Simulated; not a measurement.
Method: DFT PBE, scalar-relativistic, plane waves, PAW. Settings: cutoff 420 eV, Γ-centred meshes spaced at most about 0.3 Å⁻¹, and about 0.25 Å⁻¹ or finer for metals (2π included), Gaussian smearing. No spin polarisation.

The zero of energy is the elements' standard structures at the same level (O₂ as a molecule); no fitted shifts are applied.

All energies are static (0 K, no zero-point motion). The comparison covers the computed candidates alone.

A search for Zn3In4O gave 6 distinct relaxed structures. Coordination counts In or Zn atoms around O (for each partner element, those within 1.25 times its shortest distance or 1.15 times the sum of covalent radii, where it is the nearest in units of that sum or under 1.3). Cells relaxed within their symmetry can be saddle points.

Task: Which structure of Zn3In4O came out lowest?

Result: The one with space group P3m1 (No. 156), reached from: a cell proposed by chemical analogy. It has a = 3.281 Å, c = 17.946 Å, 20.9 Å³/atom, no gap on the mesh. Zn on its first site is surrounded by 3 O at 2.06 Å, 3 Zn at 2.79 Å and 9 Zn at 3.28–3.35 Å; around Zn on its second site lie 1 O at 1.95 Å, 3 In at 2.92 Å and 9 Zn at 3.28–3.35 Å; In on its first site is surrounded by 3 Zn at 3.03 Å and 9 In at 3.28–3.43 Å; O is surrounded by 4 Zn at 1.95–2.06 Å and 1 Zn at 2.86 Å; 4 more sites not described. Its energy over the elements is −0.22 eV/atom. Whether it is stable depends on the other phases of the system, which aren't compared here. An observed structure of this formula, if there is one, may be missing.

```
Zn In O
1.0
     3.28102    0.00000    0.00000
    -1.64051    2.84145    0.00000
     0.00000    0.00000   17.94598
Zn In O
3 4 1
Direct
  0.33333 0.66667 0.96476
  0.00000 0.00000 0.11868
  0.00000 0.00000 0.85058
  0.66667 0.33333 0.71861
  0.33333 0.66667 0.24233
  0.00000 0.00000 0.55959
  0.66667 0.33333 0.39935
  0.00000 0.00000 0.01011
```

Task: How much higher is the Cmmm structure with 21.1 Å³/atom and coordination O 6 (reached from: Mg3ZnO4 type (Cmmm))?

Result: 83 meV/atom. It has no gap on its mesh.

Task: How much higher is the I-43m structure with 21.5 Å³/atom and coordination O 4 (reached from: Na3SbSe4 type (I-43m))?

Result: 90 meV/atom. It has no gap on its mesh.

Some structure types and database cells were kept out of the candidates from the start, so a known form may be missing.
